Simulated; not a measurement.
# Structure relaxation of RbSnTe

Theory: DFT PBE, scalar-relativistic, plane waves, PAW. Cutoff 420 eV, Γ-centred k mesh, Gaussian smearing, no spin polarisation in the final step.

The start puts RbSnTe on the sites of a reported LiBeAs cell (P4/nmm, No. 129), with Rb in place of Li, Sn in place of Be, Te in place of As, at a guessed volume.

```
Rb Sn Te
1.0
     5.06130    0.00000    0.00000
     0.00000    5.06130    0.00000
     0.00000    0.00000    8.39590
Rb Sn Te
2 2 2
Cartesian
  0.0000 2.5307 2.9638
  2.5307 0.0000 5.4322
  0.0000 0.0000 0.0000
  2.5307 2.5307 0.0000
  0.0000 2.5307 6.5345
  2.5307 0.0000 1.8614
```

Cell and atoms relax at zero pressure; the relaxation can't lower the symmetry of the start. After a coarse first stage the cell is made exact in the group found at 0.06 Å.

The zero of energy is the elements' standard structures at the same level; no fitted shifts are applied.

Q: Describe the relaxed structure.

A: It keeps P4/nmm (No. 129). The result has the matlockite structure. Conventional cell: a = 4.745 Å, c = 10.252 Å. Around Rb lie 4 Te at 3.55 Å and 1 Te at 3.97 Å (next Rb at 4.38 Å); Sn is coordinated by 4 Sn at 3.36 Å and 4 Te at 3.49 Å; around Te lie 4 Sn at 3.49 Å, 4 Rb at 3.55 Å and 1 Rb at 3.97 Å (next Te at 4.74 Å).

```xyz
6
Lattice="4.7449 0.0000 0.0000 0.0000 4.7449 0.0000 0.0000 0.0000 10.2522" Properties=species:S:1:pos:R:3 pbc="T T T"
Rb    0.0000    2.3724    3.7212
Rb    2.3724    0.0000    6.5310
Sn    0.0000    0.0000    0.0000
Sn    2.3724    2.3724    0.0000
Te    0.0000    2.3724    7.6900
Te    2.3724    0.0000    2.5621
```

Q: What are its volume, energy, density and gap?

A: The volume per atom is 38.47 Å³ and the density is 4.77 g/cm³. The energy over the elements is -0.41 eV/atom. The gap on the 8×8×4 mesh is 0 eV (a metal).

The final run used a 8×8×4 mesh on its 6-atom cell and 0.10 eV smearing. The k mesh leaves about 4 meV/atom of noise in metals. Spin–orbit coupling is left out. A structure relaxed within its symmetry needn't be a true minimum. The steps took about 3 core-minutes in all.